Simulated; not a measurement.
**Trial structures of Ge₅Mo: starts and ends**

All numbers below come from DFT PBE, scalar-relativistic, plane waves, PAW. All cells share a 420 eV cutoff and Γ-centred k meshes spaced at most about 0.3 Å⁻¹ (about 0.25 or finer for metals, 2π included). Collinear spin in cells that started with moments and kept them past the coarse steps, no spin elsewhere.

Each guess was relaxed in cell and atoms at zero pressure, within the symmetry of its start. All energies are static (0 K, no zero-point motion). Coordination counts Ge atoms around Mo (those within 1.25 times the shortest such distance or 1.15 times the sum of covalent radii, 1.27 where that leaves under three; a plus sign parts nearer from farther groups).

```csv
guess,made from,start group,V start (Å³/atom),end group,V end (Å³/atom),coordination at the end,gap on mesh (eV),largest moment (μB),E over the lowest end (meV/atom)
1,HoCu5 type,F-43m,18.6,F-43m,18.2,Mo 16,0,0.8,442
2,Hf5Pb type,P4/mmm,20.2,P4/mmm,17.5,Mo 10,0,-,0
3,EuAg5 type,P6/mmm,18.3,?,?,?,?,?,?
4,MgGa5 type,P-62m,19.0,P-62m,17.2,Mo 12,0,-,58
```

Guess 3 as it starts:

```cif
data_structure
_symmetry_space_group_name_H-M 'P6/mmm'
_symmetry_Int_Tables_number 191
_cell_length_a 5.3511
_cell_length_b 5.3511
_cell_length_c 4.4216
_cell_angle_alpha 90.000
_cell_angle_beta 90.000
_cell_angle_gamma 120.000
_cell_volume 109.65
loop_
_atom_site_label
_atom_site_type_symbol
_atom_site_symmetry_multiplicity
_atom_site_Wyckoff_symbol
_atom_site_fract_x
_atom_site_fract_y
_atom_site_fract_z
_atom_site_occupancy
Ge1 Ge 2 c 0.33333 0.66667 0.00000 1
Ge2 Ge 3 g 0.50000 0.00000 0.50000 1
Mo1 Mo 1 a 0.00000 0.00000 0.00000 1
```

Question: Fill in the missing row: what does this guess relax into, and where does it rank?

Answer: It ends in space group P6/mmm (No. 191), with a = 5.164 Å, c = 5.089 Å, 19.6 Å³/atom and no gap, with moments up to 1.7 μB. It lies 0.58 eV/atom over the lowest end, above guess 1 and so the highest of the set. Counting Ge atoms around Mo, this end has Mo 6+12 and the lowest (guess 2) has Mo 10. This end holds Ge–Ge nets (shortest 2.58 Å); in the lowest (guess 2) the shortest Ge–Ge distance is 2.68 Å, near bonding range too.

```yaml
crystal:
  lattice:
    - [5.16401, 0.00000, 0.00000]
    - [-2.58200, 4.47216, 0.00000]
    - [0.00000, 0.00000, 5.08869]
  atoms:
    - { symbol: Ge, position: [0.33333, 0.66667, 0.00000] }
    - { symbol: Ge, position: [0.66667, 0.33333, 0.00000] }
    - { symbol: Ge, position: [0.50000, 0.00000, 0.50000] }
    - { symbol: Ge, position: [0.50000, 0.50000, 0.50000] }
    - { symbol: Ge, position: [0.00000, 0.50000, 0.50000] }
    - { symbol: Mo, position: [0.00000, 0.00000, 0.00000] }
```

Formation energies are uncorrected and refer to the elements' standard structures at the same level.

Question: Is the lowest end bound against the elements?

Answer: No: its formation energy is +0.19 eV/atom. It can't be a ground state, since the elements alone are lower.

The magnetic state reached may not be the lowest. Cells relaxed within their symmetry can be saddle points. A lower structure may well exist outside this small set. Some candidate types were left out of the draw beforehand, so a known form may be missing.

Timing: 4 of the runs behind this (PBE cell relaxation; inputs of 6 atoms) took 4.2 to 12 min of wall time each, on one thread of Intel Xeon at 2.5 GHz (Skylake/Cascade Lake). Launch command: `dft run input.yaml --threads 1 --pin off --max-ram 2560MiB --backend cpu --events-out ev --progress --plain --runs-dir out`. The hosts were shared, so the times are rough. The program was a development build.
